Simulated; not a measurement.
The calculation used an electronic-structure code, DFT PBE, scalar-relativistic, plane waves, PAW. Settings: cutoff 420 eV, Γ-centred meshes spaced at most about 0.3 Å⁻¹, and about 0.25 Å⁻¹ or finer for metals (2π included), Gaussian smearing. Spin is collinear in cells that carry moments; the others ran without spin or lost their moments.

Each guess is relaxed in cell and atoms at zero pressure, on a coarse mesh first where it starts far from rest and then on a converged one. The steps can't lower the symmetry of the start, but it can rise. Energies are static (0 K, no zero-point motion).

Two unrelaxed guesses for B4MoRu:

Guess 1.

```
CELL_PARAMETERS angstrom
2.18108 -3.78046 0.00000
2.18108 3.78046 0.00000
0.00000 0.00000 3.53503
ATOMIC_POSITIONS crystal
B 0.17008 0.82992 0.00000
B 0.82992 0.17008 0.00000
B 0.00000 0.50000 0.50000
B 0.50000 0.00000 0.50000
Mo 0.50000 0.50000 0.00000
Ru 0.00000 0.00000 0.50000
```

Guess 2.

```
CELL_PARAMETERS angstrom
0.00000 3.24279 3.24279
3.24279 0.00000 3.24279
3.24279 3.24279 0.00000
ATOMIC_POSITIONS crystal
B 0.08428 0.08428 0.08428
B 0.08428 0.08428 0.74717
B 0.08428 0.74717 0.08428
B 0.74717 0.08428 0.08428
Mo 0.25000 0.25000 0.25000
Ru 0.50000 0.50000 0.50000
```

Problem. Which guess leads to the lower structure, and by how much?

Solution. Guess 1 ends lower, by 1.10 eV/atom. Guess 1: Cmmm at 9.7 Å³/atom → Cmmm at 9.0 Å³/atom; Guess 2: F-43m at 11.4 Å³/atom → F-43m at 14.6 Å³/atom. Counting B atoms around Mo and Ru (those within 1.25 times the shortest such distance or 1.15 times the sum of covalent radii, 1.27 where that leaves under three; a plus sign parts nearer from farther groups; the shortest distance is added where it exceeds 1.18 times the sum of covalent radii), the end of guess 1 has Mo 2+8, Ru 8 and the end of guess 2 has Mo 4, Ru 12 from 3.0 Å. The end of guess 1 holds B–B nets (shortest 1.92 Å); the end of guess 2 holds B–B units of three or more atoms (shortest 1.70 Å). End of guess 1. Conventional cell: a = 4.859 Å, b = 7.616 Å, c = 2.911 Å. B on a site of symmetry m2m has 4 B at 1.92 Å, 2 Ru at 2.17 Å, 1 Mo at 2.20 Å and 2 B at 2.50 Å; Mo has 2 B at 2.20 Å, 8 B at 2.69 Å and 4 Ru at 2.83 Å; Ru is surrounded by 8 B at 2.17–2.26 Å and 4 Mo at 2.83 Å; 1 more site not described. End of guess 2. Conventional cell: a = 7.057 Å. B has 3 B at 1.70 Å, 1 Mo at 2.01 Å and 3 Ru at 3.05 Å; around Mo lie 4 B at 2.01 Å and 4 Ru at 3.06 Å; around Ru lie 12 B at 3.05 Å and 4 Mo at 3.06 Å.

Ends held by symmetry can be saddle points. Neither end is the lowest form computed: that has space group P6/mmm (No. 191) and lies 0.37 eV/atom below the better end. Even the lowest of the cells shown lies +0.28 eV/atom against the elements. Another magnetic order may lie lower. Some types were kept out of the candidates beforehand, so the set may lack a known form.
